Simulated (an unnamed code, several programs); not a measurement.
KAgBr2, ordered on the rocksalt lattice (R-3m) with 4 atoms a cell, relaxed with r2SCAN in the unnamed code (plane waves, PAW): the symmetry is R-3m (No. 166, trigonal); conventional cell a = 4.371 Å, c = 21.208 Å, 29.25 Å³ an atom. Around K lie 6 Br at 3.24 Å; around Ag lie 6 Br at 2.94 Å; around Br lie 3 Ag at 2.94 Å and 3 K at 3.24 Å. The cell was then scaled with its shape and fractional coordinates held, which makes it stiffer than a relaxed compression. No spin polarisation and no zero-point or thermal motion; the cell was built from a prototype and may be hypothetical.

| V (Å³/atom) | E (meV/atom) |
| --- | --- |
| 27.491 | 10.60 |
| 28.368 | 2.52 |
| 29.245 | 0.00 |
| 31.000 | 8.04 |

Problem. Pass a cubic E = c₀ + c₁u + c₂u² + c₃u³, with u = V − 29.026 Å³, through these points.

Solution. c₀ = 0.16, c₁ = -1.405, c₂ = 3.174, c₃ = -0.2229 (meV and Å³).

Problem. Where is the minimum, and what bulk modulus follows?

Solution. dE/du = 0 at u = +0.227, so V₀ = 29.25 Å³. B = V₀ d²E/dV² = 29.25 × (2c₂ + 6c₃u) = 29.25 × 6.046 = 177 meV/Å³, and 1 meV/Å³ is 0.16022 GPa: 28 GPa. A third-order Birch-Murnaghan fit to all five points gives 29.26 Å³ and 28 GPa.

Problem. Predict the energy and the pressure at the withheld volume, 30.123 Å³.

Solution. With u = +1.097: E ≈ 2.14 meV and P = −dE/dV ≈ -0.76 GPa. The run gives 2.10 meV and, from its stress, -0.76 GPa.

Cost: 5 of the runs behind this (r2SCAN single point; inputs of 4 atoms) took 12 to 13 s of wall time each (median 13 s), on 2 threads of Arm Neoverse N1. Launch command: `dft run input.yaml --threads 2 --pin off --max-ram 2764MiB --backend cpu --events-out ev --progress --plain --runs-dir out`. The hosts were shared with other jobs. The unnamed code was a development build.
